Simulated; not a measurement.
## One structure, 4 elements: MgBe3, CaBe3, SrBe3, BaBe3

Plane-wave DFT with scalar-relativistic PAW potentials, cutoff 420 eV, Γ-centred meshes chosen by cell and gap, Gaussian smearing with energies taken to zero width. Every cell was relaxed (cell and atoms) in a run of its own, within the symmetry of its start. Functional: PBE.

All members share space group Fm-3m and the same sites; only the element on one set of sites changes (Mg, Ca, Sr, Ba). Members needn't be the stable form of their composition. Energies over the elements, where given, are against the elements' standard states in the same functional (H₂, N₂, O₂ and halogens uncorrected, Hg as a solid). The first member:

Space group Fm-3m (No. 225). a = 5.605 Å, b = 5.605 Å, c = 5.605 Å, α = 90.00°, β = 90.00°, γ = 90.00°
```csv
atom,site,symmetry,x,y,z
Mg,4a,m-3m,0.0000,0.0000,0.0000
Be,4b,m-3m,0.5000,0.0000,0.0000
Be,8c,-43m,0.2500,0.7500,0.7500
```

Q: How do size, gap and binding change down the group?

A:
| compound | V (Å³/atom) | a (Å) | energy over elements (eV/atom) |
| --- | --- | --- | --- |
| MgBe3 | 11.01 | 5.605 | 0.402 |
| CaBe3 | 13.83 | 6.049 | 0.535 |
| SrBe3 | 16.22 | 6.379 | 0.790 |
| BaBe3 | 18.67 | 6.685 | 0.980 |

Over the series the volume grows at each step down the group; all are metallic on the mesh; none is bound against its elements in this structure, and Mg comes closest.

Spin-orbit coupling is left out, which matters for the bands of heavy elements.

Run times: 9 timed runs behind this took 2.9 to 16 s of wall time each (median 5.3 s), on one thread of various AMD EPYC, Arm Neoverse and Intel Xeon processors (where recorded). Launch command of the longest: `dft run input.yaml --threads 1 --pin off --max-ram 2560MiB --backend cpu --events-out ev --progress --plain --runs-dir out`. Some hosts were shared with other jobs. The program was a development build.
